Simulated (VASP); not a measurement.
# Al7GaN8 (P3m1) in VASP: further runs

The runs below take Al7GaN8 through band structure, phonons, dielectric tensor, with PBEsol.

Everything below comes from runs of VASP 6.6.1. Logs are shortened: lines on timing, memory, paths and dates and some standing lists are left out, and cuts for length are marked.

## 1. Starting point

It takes space group P3m1 (No. 156, trigonal). The conventional cell has a = 6.241 Å, b = 6.241 Å, c = 5.013 Å, α = 90.00°, β = 90.00°, γ = 120.00°. Around Ga (site symmetry 3m) lie 4 N at 1.94 to 1.96 Å. Around Al (site symmetry m) lie 4 N at 1.89 to 1.90 Å. Al (site symmetry m) has 4 N at 1.89 to 1.90 Å as nearest neighbours. Al (site symmetry 3m) has 4 N at 1.90 to 1.91 Å as nearest neighbours. Around N (site symmetry 3m) lie 3 Al at 1.89 Å and 1 Ga at 1.96 Å. N (site symmetry m) has 4 Al at 1.90 Å as nearest neighbours. N (site symmetry m) has 3 Al at 1.89 to 1.90 Å and 1 Ga at 1.94 Å as nearest neighbours. Around N (site symmetry 3m) lie 4 Al at 1.90 to 1.91 Å.

The cell was built by a generator and needn't be a form met in nature.

## 2. Band structure, PBEsol

The input, INCAR:

```
PREC = Accurate
ENCUT = 520
EDIFF = 1E-6
ISMEAR = 0
SIGMA = 0.03
LREAL = False
LASPH = True
NELM = 80
ALGO = Fast
ISIF = 2
LWAVE = False
LCHARG = False
GGA = PS
NBANDS = 51
ICORELEVEL = 1
KPAR = 4
```

The input, KPOINTS:

```
regular mesh
0
Gamma
  6 6 5
```

The input, POSCAR:

```
Al7GaN8                                 
1.0
   -0.0000000000      0.0000000000     -5.0133829275
    3.1203395608      5.4045866577      0.0000000000
    3.1203395608     -5.4045866577     -0.0000000000
  Ga              Al              N             
     1     7     8
Direct
     0.9993865770058552    0.1666666699999979    0.3333333300000021
     0.0003886437768579    0.1661284712481996    0.8330642306240994
     0.0003886437768579    0.6669357693759006    0.3338715287518004
     0.0003886437768579    0.6669357693759006    0.8330642306240994
     0.5006847754610252    0.3341402277284894    0.6682804654569796
     0.5006847754610252    0.3341402277284894    0.1658597722715106
     0.5008829466703522    0.8333333300000021    0.6666666699999979
     0.5006847754610252    0.8317195345430204    0.1658597722715106
     0.6092368734900974    0.1666666699999979    0.3333333300000021
     0.6205796712335175    0.1662246639336073    0.8331123269668068
     0.6205796712335175    0.6668876730331932    0.3337753360663927
     0.6205796712335175    0.6668876730331932    0.8331123269668068
     0.1218850421375555    0.3367882775768577    0.6735765651537091
     0.1218850421375555    0.3367882775768577    0.1632117224231423
     0.1198792050068203    0.8333333300000021    0.6666666699999979
     0.1218850421375555    0.8264234348462909    0.1632117224231423
```

The input, KPOINTS_OPT:

```
explicit points
6
Reciprocal
 0.0000000000  0.0000000000  0.0000000000 1
 0.5000000000  0.0000000000  0.0000000000 1
 0.5000000000  0.3333333333  0.3333333333 1
 0.0000000000  0.3333333333  0.3333333333 1
 0.5000000000  0.5000000000  0.0000000000 1
 0.0000000000  0.5000000000  0.0000000000 1
```

Potentials or basis: VASP PAW PBE potentials, release 64 (Ga_d, Al, N).

Launch:

```console
$ cat potpaw_PBE.64/Ga_d/POTCAR potpaw_PBE.64/Al/POTCAR potpaw_PBE.64/N/POTCAR > POTCAR
$ mpirun -np 4 vasp_std > vasp.out
```

OUTCAR:

```text
PREC = Accurate
   ENCUT = 520
   EDIFF = 1E-6
   ISMEAR = 0
   LREAL = False
   LASPH = True
   NELM = 80
   ISIF = 2
   GGA = PS

 ion  position               nearest neighbor table
   1  0.999  0.167  0.333-  14 1.94  13 1.94  16 1.94   9 1.96   6 3.09   5 3.09   8 3.09   6 3.10
                             8 3.10   5 3.10   4 3.12   4 3.12   2 3.12   3 3.12   3 3.12   2 3.12
   2  0.000  0.166  0.833-  13 1.89  14 1.89  15 1.90  10 1.90   7 3.08   5 3.08   6 3.08   5 3.09
                             6 3.09   7 3.09   3 3.12   4 3.12   1 3.12   1 3.12   3 3.13   4 3.13
   3  0.000  0.667  0.334-  16 1.89  14 1.89  15 1.90  11 1.90   7 3.08   8 3.08   6 3.08   8 3.09
                             6 3.09   7 3.09   2 3.12   4 3.12   1 3.12   1 3.12   2 3.13   4 3.13
   4  0.000  0.667  0.833-  13 1.89  16 1.89  15 1.90  12 1.90   7 3.08   5 3.08   8 3.08   8 3.09
                             5 3.09   7 3.09   3 3.12   2 3.12   1 3.12   1 3.12   3 3.13   2 3.13
   5  0.501  0.334  0.668-   9 1.89  10 1.90  12 1.90  13 1.90   2 3.08   4 3.08   2 3.09   4 3.09
                             1 3.09   1 3.10   8 3.11   6 3.11   7 3.12   7 3.12   8 3.14   6 3.14
   6  0.501  0.334  0.166-   9 1.89  10 1.90  11 1.90  14 1.90   2 3.08   3 3.08   2 3.09   3 3.09
                             1 3.09   1 3.10   8 3.11   5 3.11   7 3.12   7 3.12   8 3.14   5 3.14
   7  0.501  0.833  0.667-  12 1.90  11 1.90  10 1.90  15 1.91   4 3.08   3 3.08   2 3.08   4 3.09
                             3 3.09   2 3.09   6 3.12   6 3.12   8 3.12   5 3.12   8 3.12   5 3.12
   8  0.501  0.832  0.166-   9 1.89  11 1.90  12 1.90  16 1.90   3 3.08   4 3.08   3 3.09   4 3.09
                             1 3.09   1 3.10   5 3.11   6 3.11   7 3.12   7 3.12   5 3.14   6 3.14
   9  0.609  0.167  0.333-   6 1.89   5 1.89   8 1.89   1 1.96
  10  0.621  0.166  0.833-   5 1.90   6 1.90   7 1.90   2 1.90
  11  0.621  0.667  0.334-   8 1.90   6 1.90   7 1.90   3 1.90
  12  0.621  0.667  0.833-   5 1.90   8 1.90   7 1.90   4 1.90
  13  0.122  0.337  0.674-   2 1.89   4 1.89   5 1.90   1 1.94
  14  0.122  0.337  0.163-   2 1.89   3 1.89   6 1.90   1 1.94
  15  0.120  0.833  0.667-   4 1.90   3 1.90   2 1.90   7 1.91
  16  0.122  0.826  0.163-   3 1.89   4 1.89   8 1.90   1 1.94

  LATTYP: Found a hexagonal cell.
 ALAT       =     6.2406791229
 C/A-ratio  =     0.8033393207

  Lattice vectors:

 A1 = (   3.1203395608,   5.4045866577,   0.0000000000)
 A2 = (   3.1203395608,  -5.4045866577,   0.0000000000)
 A3 = (   0.0000000000,   0.0000000000,  -5.0133829275)

Analysis of symmetry for initial positions (statically):
=====================================================================
 Subroutine PRICEL returns:
 Original cell was already a primitive cell.

 Routine SETGRP: Setting up the symmetry group for a
 hexagonal supercell.

 Subroutine GETGRP returns: Found  6 space group operations
 (whereof  2 operations were pure point group operations)
 out of a pool of 24 trial point group operations.

The static configuration has the point symmetry C_1h.
[... 195 lines left out ...]
   LRPA    =     F    only Hartree local field effects (RPA)
 non-spin polarized calculation
 RMM-DIIS sequential band-by-band and
 Gauss-broadening in eV      SIGMA  =   0.03
  energy-cutoff  :      520.00
  volume of cell :      169.09
 maximum number of plane-waves:      4596
 NGX is ok and might be reduce to    40
   NGX = 19   NGY = 23   NGZ = 23

 number of electron      74.0000001 magnetization

 Free energy of the ion-electron system (eV)
  ---------------------------------------------------
  ext. energy  EPLUGINS =         0.00000000
  ---------------------------------------------------
  free energy    TOTEN  =      -122.68993270 eV

  energy without entropy =     -122.68993270  energy(sigma->0) =     -122.68993270

 the core state eigenenergies are
   1-  1s -10215.9536  2s  -1249.3670  2p  -1085.8237  3s   -135.5973  3p    -86.3406

   2-  1s  -1497.2034  2s    -94.6130  2p    -56.0620
   3-  1s  -1497.2034  2s    -94.6130  2p    -56.0620
   4-  1s  -1497.2034  2s    -94.6130  2p    -56.0620
   5-  1s  -1497.2472  2s    -94.6457  2p    -56.0952
   6-  1s  -1497.2472  2s    -94.6457  2p    -56.0952
   7-  1s  -1497.3171  2s    -94.6956  2p    -56.1461
   8-  1s  -1497.2472  2s    -94.6457  2p    -56.0952
   9-  1s   -368.4171
  10-  1s   -368.2403
  11-  1s   -368.2403
  12-  1s   -368.2403
  13-  1s   -368.3858
  14-  1s   -368.3858
  15-  1s   -368.2614
  16-  1s   -368.3858

 E-fermi :   6.0565     XC(G=0): -11.2148

 val. band max:        5.9120291415   @ k =   0.0000   0.0000   0.0000
 cond. band min:       9.7038244757   @ k =   0.0000   0.0000   0.0000
 fundamental gap:      3.7917953343
 Fermi energy:         6.0564820234

 k-point     1 :       0.0000    0.0000    0.0000
  band No.  band energies     occupation
      1      -9.3333      2.00000
      2      -7.8455      2.00000
      3      -7.8421      2.00000
      4      -7.8421      2.00000
      5      -7.3355      2.00000
      6      -6.9124      2.00000
[... 1237 lines left out ...]
     48      15.1216      0.00000
     49      15.1590      0.00000

 [... further k-points ...]

 [bands above 49 left out]

------------------------ aborting loop because EDIFF is reached ----------------------------------------

  FORCE on cell =-STRESS in cart. coord.  units (eV):
  Direction    XX          YY          ZZ          XY          YZ          ZX
  --------------------------------------------------------------------------------------
  -------------------------------------------------------------------------------------
  Total        0.1199305      0.1199305      0.1258551      0.0000000     -0.0000000      0.0000000
  in kB        1.1363575      1.1363575      1.1924937      0.0000000     -0.0000000      0.0000000
  external PRESSURE =       1.1550696 kB  Pullay stress =       0.0000000 kB

 VOLUME and BASIS-vectors are now :
 -----------------------------------------------------------------------------
  energy-cutoff  :      520.00
  volume of cell :      169.09
      direct lattice vectors                 reciprocal lattice vectors
     0.000000000  0.000000000 -5.013382928     0.000000000  0.000000000 -0.199466112
     3.120339561  5.404586658  0.000000000     0.160238971  0.092514013  0.000000000
     3.120339561 -5.404586658  0.000000000     0.160238971 -0.092514013  0.000000000

 POSITION                                       TOTAL-FORCE (eV/Angst)
 -----------------------------------------------------------------------------------
      1.56017     -0.90076     -5.01031        -0.000000      0.000000      0.002023
      3.11782     -3.60451     -0.00195        -0.000106     -0.000061     -0.001078
      3.12286      1.80007     -0.00195         0.000106     -0.000061     -0.001078
      4.68051     -0.89786     -0.00195        -0.000000      0.000123     -0.001078
      3.12789     -1.80589     -2.51012        -0.001246      0.000720      0.001329
      1.56017      0.90949     -2.51012        -0.000000     -0.001439      0.001329
[... 8 lines left out ...]
      4.68051      0.90076     -0.60100        -0.000000      0.000000     -0.001866
      3.08800      3.58439     -0.61106        -0.000411     -0.000237      0.000332
 -----------------------------------------------------------------------------------
    total drift:                                0.000013      0.000091      0.002876

  FREE ENERGIE OF THE ION-ELECTRON SYSTEM (eV)
  ---------------------------------------------------
  free  energy   TOTEN  =      -122.6899326994 eV

  energy  without entropy=     -122.6899326994  energy(sigma->0) =     -122.68993270
```

OSZICAR:

```text
N       E                     dE             d eps       ncg     rms          rms(c)
DAV:   1     0.603792305574E+03    0.60379E+03   -0.32332E+04  9857   0.159E+03
DAV:   2    -0.396998238988E+02   -0.64349E+03   -0.59401E+03 11483   0.431E+02
DAV:   3    -0.135203946779E+03   -0.95504E+02   -0.93650E+02 10883   0.144E+02
[... 16 lines left out ...]
       N       E                     dE             ncg
DAV:   1     0.219016273750E+05   -0.45141E+04      669
DAV:   2     0.184579593765E+05   -0.34437E+04      703
DAV:   3     0.179188470201E+05   -0.53911E+03      716
DAV:   4     0.178897053067E+05   -0.29142E+02      776
DAV:   5     0.178888665131E+05   -0.83879E+00      752
DAV:   6     0.178888166259E+05   -0.49887E-01      984
DAV:   7     0.178888163104E+05   -0.31543E-03      760
DAV:   8     0.178888163005E+05   -0.98821E-05      968
DAV:   9     0.178888163004E+05   -0.97982E-07      544
```

stdout:

```text
POSCAR found type information on POSCAR GaAlN
 POSCAR found :  3 types and      16 ions
 scaLAPACK will be used
 -----------------------------------------------------------------------------
|                                                                             |
|                                                                             |
|     You enforced a specific xc type in the INCAR file but a different       |
[... 22 lines left out ...]
 -----------------------------------------------------------------------------

 POSCAR, INCAR and KPOINTS ok, starting setup
 FFT: planning ... GRIDC
 FFT: planning ... GRID_SOFT
 FFT: planning ... GRID
 WAVECAR not read
 entering main loop
 Start KPOINTS_OPT (optional k-point list driver)
k-point batch [1-6\6]
```

Run time: 7.6 min. Hardware: 4 MPI ranks of Intel Xeon Platinum 8488C (Sapphire Rapids), shared host; peak memory 1.1 GiB.

What came out:

```yaml
Free_energy: -122.6899 eV
Pressure: 0.1 GPa
Band_gap_on_the_k_mesh: 3.79 eV, direct
Band_gap_along_the_path: 3.79 eV, direct
```

Forces in eV/Å, atoms in the order of the input:
```
Ga   0.000  0.000  0.002
Al   0.000  0.000 -0.001
Al   0.000  0.000 -0.001
Al   0.000  0.000 -0.001
Al  -0.001  0.001  0.001
Al   0.000 -0.001  0.001
Al   0.000  0.000 -0.002
Al   0.001  0.001  0.001
N    0.000  0.000  0.002
N    0.001  0.001 -0.001
N   -0.001  0.001 -0.001
N    0.000 -0.001 -0.001
N    0.000  0.000  0.000
N    0.000  0.000  0.000
N    0.000  0.000 -0.002
N    0.000  0.000  0.000
```

Core levels (eV, on the scale of the bands):
| atom | levels |
| --- | --- |
| 1 Ga | 1s -10216.0, 2s -1249.4, 2p -1085.8, 3s -135.6, 3p -86.3 |
| 2 Al | 1s -1497.2, 2s -94.6, 2p -56.1 |
| 3 Al | 1s -1497.2, 2s -94.6, 2p -56.1 |
| 4 Al | 1s -1497.2, 2s -94.6, 2p -56.1 |
| 5 Al | 1s -1497.2, 2s -94.6, 2p -56.1 |
| 6 Al | 1s -1497.2, 2s -94.6, 2p -56.1 |

Caveat: the PAW data sets were made with another functional, which shifts forces and pressure a little.

(Continued in part 2 of 3.)
